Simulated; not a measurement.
What DFT gives for TlPtS₂

```yaml
crystal:
  lattice:
    - [0.00000, 5.38382, 0.00000]
    - [5.87072, -2.69191, 0.00000]
    - [3.29133, 0.00000, -6.14732]
  atoms:
    - { symbol: S, position: [0.53570, 0.07140, 0.71010] }
    - { symbol: S, position: [0.46430, 0.92860, 0.28990] }
    - { symbol: Tl, position: [0.17520, 0.35040, 0.36860] }
    - { symbol: Tl, position: [0.82480, 0.64960, 0.63140] }
    - { symbol: Pt, position: [0.24930, 0.00000, 0.00000] }
    - { symbol: Pt, position: [0.75070, 0.00000, 0.00000] }
    - { symbol: S, position: [0.17830, 0.35660, 0.90930] }
    - { symbol: S, position: [0.82170, 0.64340, 0.09070] }
```

Method: r2SCAN, no spin polarisation; PAW, plane waves to 500 eV, 6×6×4 Γ-centred mesh, tetrahedron occupations, atoms fixed.

(1) What does the stress say?

(2) Is it stable against the elements?

(3) What happens at the Fermi level?

(4) Give the Bader charges.

Origin: a known structure type with other elements, at an estimated volume, so it need not be a known compound. Caveats: empty levels are not fully converged; many states at the Fermi level without spin polarisation, so a magnetic state may lie lower; forces and stress under tetrahedra may miss the slope of the energy.

## Answers

(1) The pressure is 2.7 GPa (compression positive), so with the atoms held at these fractions the cell would first expand. The principal stresses 0.4, 1.7, 5.9 GPa differ, so its shape would change too.

(2) -0.06 eV an atom against the elements' usual phases (free molecules for gases, crystals otherwise, with no correction for O₂ or N₂), so it is bound against them; other compounds may still compete. Relaxing would lower it.

(3) It is a metal, with about 6.9 states/eV a cell as the mean within 0.25 eV of the Fermi level, mostly S p (50 %) and Pt d (38 %).

(4) Bader charges in e: Tl +0.63, Pt +0.24, S -0.44. In the mean Tl gives up most and S takes most.

Run time: the run behind this (8 atoms in its input) took 2.1 min of wall time on one thread (processor not recorded). The program was a development build.
